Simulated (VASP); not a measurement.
# YbH3 (Fm-3m) in VASP: further runs

Runs on YbH3. Level: PBEsol. Tasks: single point.

All numbers are computed with VASP 6.6.1; they aren't measurements. Logs are shortened: lines on timing, memory, paths and dates and some standing lists are left out, and cuts for length are marked.

**1. The crystal as given**

Symmetry: Fm-3m, No. 225, cubic system. The conventional cell has a = 5.002 Å, b = 5.002 Å, c = 5.002 Å, α = 90.00°, β = 90.00°, γ = 90.00°. Yb (site symmetry m-3m) is surrounded by 8 H at 2.17 Å. H (site symmetry m-3m) has 8 H at 2.17 Å as nearest neighbours. H (site symmetry -43m) is surrounded by 4 Yb at 2.17 Å and 4 H at 2.17 Å.

The cell comes from a database or a generator and needn't be the stable form of this composition.

**2. Single point, PBEsol**

INCAR reads:

```
SYSTEM = YbH3
ALGO = Fast
EDIFF = 1E-6
ENCUT = 520
GGA = PS
ISIF = 2
ISMEAR = 0
LASPH = .True.
LCHARG = .False.
LREAL = .False.
LWAVE = .False.
NBANDS = 22
NELM = 100
PREC = Accurate
SIGMA = 0.05
```

KPOINTS reads:

```
k-points
0
Gamma
  10 10 10
  0 0 0
```

POSCAR reads:

```
YbH3
1.0
    0.0000000000      2.5010058521      2.5010058521
    2.5010058521      0.0000000000      2.5010058521
    2.5010058521      2.5010058521      0.0000000000
Yb H
1 3
Direct
    0.0000000000      0.0000000000      0.0000000000
    0.5000000000      0.5000000000      0.5000000000
    0.2500000000      0.2500000000      0.2500000000
    0.7500000000      0.7500000000      0.7500000000
```

Potentials or basis: VASP PAW PBE potentials, release 64 (Yb, H).

Run with:

```console
> cat potpaw_PBE.64/Yb/POTCAR potpaw_PBE.64/H/POTCAR > POTCAR
> mpirun -np 1 vasp_std > vasp.out
```

OUTCAR:

```text
SYSTEM = YbH3
   EDIFF = 1E-6
   ENCUT = 520
   GGA = PS
   ISIF = 2
   ISMEAR = 0
   LASPH = .True.
   LREAL = .False.
   NELM = 100
   PREC = Accurate

 ion  position               nearest neighbor table
   1  0.000  0.000  0.000-   4 2.17   4 2.17   4 2.17   3 2.17   4 2.17   3 2.17   3 2.17   3 2.17

   2  0.500  0.500  0.500-
   3  0.250  0.250  0.250-   1 2.17   1 2.17   1 2.17   1 2.17
   4  0.750  0.750  0.750-   1 2.17   1 2.17   1 2.17   1 2.17

  LATTYP: Found a face centered cubic cell.
 ALAT       =     5.0020117042

  Lattice vectors:

 A1 = (   0.0000000000,   2.5010058521,   2.5010058521)
 A2 = (   2.5010058521,   0.0000000000,   2.5010058521)
 A3 = (   2.5010058521,   2.5010058521,   0.0000000000)

Analysis of symmetry for initial positions (statically):
=====================================================================
 Subroutine PRICEL returns:
 Original cell was already a primitive cell.

 Routine SETGRP: Setting up the symmetry group for a
 face centered cubic supercell.

 Subroutine GETGRP returns: Found 48 space group operations
 (whereof 48 operations were pure point group operations)
 out of a pool of 48 trial point group operations.

The static configuration has the point symmetry O_h .

Analysis of symmetry for dynamics (positions and initial velocities):
=====================================================================
 Subroutine PRICEL returns:
 Original cell was already a primitive cell.

 Routine SETGRP: Setting up the symmetry group for a
 face centered cubic supercell.

 Subroutine GETGRP returns: Found 48 space group operations
 (whereof 48 operations were pure point group operations)
 out of a pool of 48 trial point group operations.

The dynamic configuration has the point symmetry O_h .

 Subroutine INISYM returns: Found 48 space group operations
 (whereof 48 operations are pure point group operations),
 and found     1 'primitive' translations

----------------------------------------------------------------------------------------

                                     Primitive cell

  volume of cell :      31.2877

  direct lattice vectors                    reciprocal lattice vectors
[... 83 lines left out ...]
   ISTART =      0    job   : 0-new  1-cont  2-samecut
   ICHARG =      2    charge: 1-file 2-atom 10-const
   ISPIN  =      1    spin polarized calculation?
   LNONCOLLINEAR =      F non collinear calculations
   LSORBIT =      F    spin-orbit coupling
   LASPH  =      T    aspherical Exc in radial PAW
   ENCUT  =  520.0 eV  38.22 Ry    6.18 a.u.   6.58  6.58  6.58*2*pi/ulx,y,z
   NELM   =    100;   NELMIN=  2; NELMDL= -5     # of ELM steps
   EDIFF  = 0.1E-05   stopping-criterion for ELM
   LREAL  =      F    real-space projection
   EDIFFG = 0.1E-04   stopping-criterion for IOM
   NSW    =      0    number of steps for IOM
   IBRION =     -1    ionic relax: 0-MD 1-quasi-New 2-CG
   NFREE  =      0    steps in history (QN), initial steepest desc. (CG)
   ISIF   =      2    stress and relaxation
   ISYM   =      2    0-nonsym 1-usesym 2-fastsym
   POTIM  = 0.5000    time-step for ionic-motion
   TEBEG  =    0.0;   TEEND  =   0.0 temperature during run
   PSTRESS=    0.0 pullay stress
   NELECT =      27.0000    total number of electrons
   NUPDOWN=      -1.0000    fix difference up-down
   EMIN   =  10.00;   EMAX   =-10.00  energy-range for DOS
   EFERMI =   0.00;   METHOD = LEGACY
   ISMEAR =     0;   SIGMA  =   0.05  broadening in eV -4-tet -1-fermi 0-gaus
   EFERMI_NEDOS =   21; number of points for ismear=-14 and -15
   IALGO  =     68    algorithm
   IMIX   =      4    mixing-type and parameters
     AMIX     =   0.40;   BMIX     =  1.00
     AMIX_MAG =   1.60;   BMIX_MAG =  1.00
  volume/ion in A,a.u.               =       7.82        52.79
  Fermi-wavevector in a.u.,A,eV,Ry     =   1.558612  2.945350 33.052248  2.429272
  Thomas-Fermi vector in A             =   2.662091
   LORBIT       =      0    0 simple, 1 ext, 2 COOP (PROOUT), +10 PAW based schemes
   GGA     = PS    functional components
   LHFCALC =     F    Hartree Fock is set to
   AEXX    =    0.0000 exact exchange contribution
   IVDW    =     0    specifies the selected vdW correction
   LEPSILON=     F    determine dielectric tensor
   LRPA    =     F    only Hartree local field effects (RPA)
 non-spin polarized calculation
 RMM-DIIS sequential band-by-band and
 Gauss-broadening in eV      SIGMA  =   0.05
  energy-cutoff  :      520.00
  volume of cell :       31.29
 maximum number of plane-waves:       869
 NGX is ok and might be reduce to    28
   NGX = 13   NGY = 13   NGZ = 13

 number of electron      27.0000010 magnetization

 Free energy of the ion-electron system (eV)
  ---------------------------------------------------
  ext. energy  EPLUGINS =         0.00000000
  ---------------------------------------------------
  free energy    TOTEN  =       -15.76879390 eV

  energy without entropy =      -15.76642152  energy(sigma->0) =      -15.76760771

 E-fermi :   1.9571     XC(G=0): -11.6729

 val. band max:        1.9404945276   @ k =   0.4000   0.3000   0.1000
 cond. band min:       1.9919646516   @ k =  -0.4000   0.2000   0.1000
 fundamental gap:      0.0514701239
 Fermi energy:         1.9571484961

 k-point     1 :       0.0000    0.0000    0.0000
  band No.  band energies     occupation
      1     -49.0430      2.00000
      2     -21.0101      2.00000
      3     -21.0101      2.00000
      4     -21.0101      2.00000
      5      -7.2895      2.00000
      6       0.3622      2.00000
[... 589 lines left out ...]
     21      13.1034      0.00000
     22      14.2468      0.00000

 [... further k-points ...]
[... 5 lines left out ...]
  --------------------------------------------------------------------------------------
  -------------------------------------------------------------------------------------
  Total        0.0057407      0.0057407      0.0057407     -0.0000000      0.0000000     -0.0000000
  in kB        0.2939676      0.2939676      0.2939676     -0.0000000      0.0000000     -0.0000000
  external PRESSURE =       0.2939676 kB  Pullay stress =       0.0000000 kB

 VOLUME and BASIS-vectors are now :
 -----------------------------------------------------------------------------
  energy-cutoff  :      520.00
  volume of cell :       31.29
      direct lattice vectors                 reciprocal lattice vectors
     0.000000000  2.501005852  2.501005852    -0.199919564  0.199919564  0.199919564
     2.501005852  0.000000000  2.501005852     0.199919564 -0.199919564  0.199919564
     2.501005852  2.501005852  0.000000000     0.199919564  0.199919564 -0.199919564

 POSITION                                       TOTAL-FORCE (eV/Angst)
 -----------------------------------------------------------------------------------
      0.00000      0.00000      0.00000         0.000000     -0.000000      0.000000
      2.50101      2.50101      2.50101         0.000000     -0.000000      0.000000
      1.25050      1.25050      1.25050        -0.000000     -0.000000     -0.000000
      3.75151      3.75151      3.75151         0.000000      0.000000      0.000000
 -----------------------------------------------------------------------------------
    total drift:                               -0.000000     -0.000000      0.000000

  FREE ENERGIE OF THE ION-ELECTRON SYSTEM (eV)
  ---------------------------------------------------
  free  energy   TOTEN  =       -15.7687939036 eV

  energy  without entropy=      -15.7664215207  energy(sigma->0) =      -15.76760771
```

Wall time 60 s (1 thread of Intel Xeon 6975P-C (Granite Rapids), shared host); peak memory 0.19 GiB.

What came out:

```
Free energy            : -15.7688 eV
Pressure               : 0.0 GPa
Band gap on the k mesh : none (metal or under the smearing width)
```

Levels at points of the mesh, in eV from the Fermi level:
```csv
k point,band 9,band 10,band 11,band 12,band 13,band 14,band 15,band 16,band 17,band 18
"(0.00, 0.00, 0.00)",-0.50,-0.33,-0.33,-0.33,1.57,2.96,2.96,2.96,3.08,6.01
"(0.50, 0.00, 0.00)",-0.47,-0.38,-0.38,-0.36,-0.33,1.54,2.67,2.67,7.75,7.75
"(0.50, 0.50, 0.00)",-0.46,-0.45,-0.40,-0.40,-0.39,-0.25,7.39,7.39,7.98,8.08
```

Caveat: the PAW data sets were made with another functional, which shifts forces and pressure a little; without U or exact exchange the f levels are misplaced, which can close gaps and shift moments and volumes. Spin polarisation is off, so any magnetic state and its effect on volume and gap are missing.

(Continued in part 2 of 3.)
